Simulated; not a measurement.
A generator proposed this cell of YSb.

```cif
data_structure
_symmetry_space_group_name_H-M 'I-4m2'
_symmetry_Int_Tables_number 119
_cell_length_a 4.4776
_cell_length_b 4.4776
_cell_length_c 5.9739
_cell_angle_alpha 90.000
_cell_angle_beta 90.000
_cell_angle_gamma 90.000
_cell_volume 119.77
loop_
_atom_site_label
_atom_site_type_symbol
_atom_site_symmetry_multiplicity
_atom_site_Wyckoff_symbol
_atom_site_fract_x
_atom_site_fract_y
_atom_site_fract_z
_atom_site_occupancy
Y1 Y 2 d 0.50000 0.00000 0.25000 1
Sb1 Sb 2 a 0.00000 0.00000 0.00000 1
```

Method: DFT PBE, scalar-relativistic, plane waves, PAW. Plane waves to 420 eV, a k mesh through Γ of 6×6×6 on the computed 2-atom cell and Gaussian smearing (0.10 eV); no spin polarisation.

Energies over the elements count from the elements' standard structures at the same level, with no fitted energy shifts.

Q: How far from equilibrium is it?

A: The pressure is 23.8 GPa (the mean over three directions, positive in compression), the largest force is 0.00 eV/Å (symmetry fixes the atoms), and the energy is +0.04 eV/atom against the elements. The shortest distance is 2.69 Å.

Q: Is it a good guess?

A: A rough one: relaxing gains about 0.68 eV/atom in 15 ionic steps and ends at −0.639 eV/atom on the finer mesh. The symmetry goes from I-4m2 (No. 119) to F-43m (No. 216). The end has the zinc blende type. The volume per atom grows by 40.2 %, from 29.9 to 42.0 Å³. The shortest distance goes from 2.69 Å (Y–Sb) to 3.01 Å (Y–Sb). Conventional cell: a = 6.951 Å. Around Y lie 4 Sb at 3.01 Å; around Sb lie 4 Y at 3.01 Å.

The last run used an 8×8×8 mesh for its 2-atom cell and Gaussian smearing of 0.02 eV. These runs have no spin–orbit coupling, which can matter for Sb. The relaxation can't lower the symmetry of the start, and the grade says only how near the guess is to its own end. Symmetry constrained the relaxation, so the result can be a saddle point.

Wall-clock times with 2 atoms in the input, where recorded: PBE single point, 3.2 s; PBE cell relaxation (2 runs), 22 to 86 s each. They ran on one thread of Arm Neoverse V1. Launch command: `dft run input.yaml --threads 1 --pin off --max-ram 2048MiB --backend cpu --events-out ev --progress --plain --runs-dir out`. The times give a sense of scale, and aren't a controlled comparison. The hosts were shared, so the times are rough. The program was a development build.
